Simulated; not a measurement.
Notes on GeBr$_{2}$

```xyz
3
Lattice="3.9120 0.0916 -0.0494 -1.8767 3.3382 0.1124 -0.0812 0.1664 6.1142" Properties=species:S:1:pos:R:3 pbc="T T T"
Ge   -1.6790    3.3748    6.1911
Br   -0.1946    2.2202    1.3696
Br    1.6321    1.5239    4.8440
```

Method: r2SCAN, no spin polarisation; PAW, plane waves to 500 eV, 5×5×3 (shifted by 0, 0, 0.5 steps) mesh, fermi-dirac occupations (width 0.0439 eV), atoms fixed.

Forces: The largest is on Br2: 4.75 eV/Å, components (2.52, -1.16, 3.86). It makes 161° with the line to a nearest neighbour, Ge1 at 2.15 Å, pointing away from it.
Band edges: Within 0.7 eV of the edges, the states project mainly on Br p (50 %), Ge s (33 %) and Ge p (14 %) below the gap and on Ge p (75 %) above it.
Formation energy: -0.01 eV an atom against the elements' usual phases (free molecules for gases, crystals otherwise, with no correction for O₂ or N₂), too near zero to call. Relaxing would lower it.
Electronic structure: The gap on the k mesh is 1.07 eV; the mesh may miss the band edges, so the true gap of this level can be smaller.

Origin: a known structure type with other elements, at an estimated volume, so it need not be a known compound. Caveats: an odd or shifted mesh can miss the band edges, so this level's true gap may be smaller; atoms or cell far from equilibrium.

The run behind this (3 atoms in its input) took 49 s on one thread of Intel Xeon Platinum 8375C (Ice Lake), with a peak memory of 0.61 GiB. Launch command: `dft run input.yaml --threads 1 --pin off --max-ram 2560MiB --backend cpu --events-out ev --progress --plain --runs-dir out`. The host was shared, and the program was a development build.
